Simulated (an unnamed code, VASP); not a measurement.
**CuO: VASP beside the unnamed code**

The input INCAR:

```
SYSTEM = CuO
  PREC = Accurate
  ENCUT = 520
  EDIFF = 1E-7
  ISMEAR = -1
  SIGMA = 0.05
  LREAL = .False.
  LASPH = .True.
  NELM = 150
  ALGO = Normal
  ISIF = 2
  LWAVE = .False.
  LCHARG = .False.
  LMAXMIX = 4
  LDAU = .True.
  LDAUTYPE = 2
  LDAUL = 2 -1
  LDAUU = 4 0
  LDAUJ = 0 0
  LDAUPRINT = 1
  GGA = CA
  NBANDS = 25
```

File KPOINTS:

```
Automatic mesh
0
Gamma
  10 10 6
  0 0 0
```

Contents of POSCAR:

```
CuO
1.0
    3.1795331000      0.0000000000      0.0000000000
   -1.5897665500      2.7535564400      0.0000000000
    0.0000000000      0.0000000000      4.4314907300
Cu O
2 2
Direct
    0.0000000000      0.0000000000      0.0000000000
    0.0000000000      0.0000000000      0.5000000000
    0.3333333333      0.6666666667      0.2500000000
    0.6666666667      0.3333333333      0.7500000000
```

The input input.yaml:

```yaml
crystal:
  lattice:
    - [3.1795331, 0.0, 0.0]
    - [-1.58976655, 2.75355644, 0.0]
    - [0.0, 0.0, 4.43149073]
  atoms:
    - { symbol: Cu, position: [0.0, 0.0, 0.0] }
    - { symbol: Cu, position: [0.0, 0.0, 0.5] }
    - { symbol: O, position: [0.3333333333, 0.6666666667, 0.25] }
    - { symbol: O, position: [0.6666666667, 0.3333333333, 0.75] }
hamiltonian:
  xc: lda
  pseudopotentials: { kind: paw }
  hubbard: { sites: [{ species: Cu, l: d, u_eff: 4.0 }] }
kpoints:
  mp_grid: { grid: [10, 10, 6] }
scf:
  occupations: { method: fermi_dirac, width: 0.05 }
  n_extra_bands: 10
output:
  forces: true
  stress: true
  eigenvalues: true
  dos: { projected: true, de: 0.05, nscf_kmesh: { grid: [15, 15, 9] } }
  write_density: true
  write_potential: true
  elf: true
  volumetric_format: npy
```

Measurements of this composition are mostly on another form, of space group No. 15.

Alike in both runs: functional LDA; k mesh 10 × 10 × 6; occupations fermi-dirac, width 0.05 eV; no spin polarisation; Hubbard terms Cu d U = 4.0 eV.

|  | VASP | unnamed code |
| --- | --- | --- |
| version | VASP 6.6.1 | unnamed code |
| potentials or method | VASP PAW LDA potentials, release 64 (Cu, O) | unnamed-code PAW |
| plane-wave cutoff (eV) | 520 | 420 |
| valence electrons in the cell | 34 | 50 |
| task | single point | projected density of states |

```tsv
	VASP	unnamed code	unnamed code less VASP
gap on the k mesh at the Fermi level (eV)	none	none	-
pressure (GPa)	-13.6	-7.9	+5.65
largest component of the traceless stress (GPa)	27.16	27.29	+0.131
```

The programs project onto different local orbitals, so the same U acts differently. A gap of «none» marks a metal or a gap that the smearing closes. The two sets of potentials don't hold the same shells in valence.

Caveats: the run has no spin polarisation; U without spin polarisation on a metal has little footing; the pressure holds a Pulay correction of +1.0 GPa for the finite cutoff (unnamed code); the PAW data sets come from PBE, with cores solved anew for the run's functional, which leaves a small shift of forces and pressure (unnamed code); the density of states is complete only up to the lowest level of the last band computed (unnamed code).

Cost of the runs:

- unnamed code: 7.1 s of wall time on 2 threads of an Arm Neoverse V2, started by `dft run input.yaml --threads 2 --pin off --max-ram 5632MiB --backend cpu --events-out ev --progress --plain --runs-dir out`.

Each time is that of a single run on a shared host, so it is rough. A run may also have computed things that aren't shown. The unnamed code was a development build. These times show the scale of the cost.
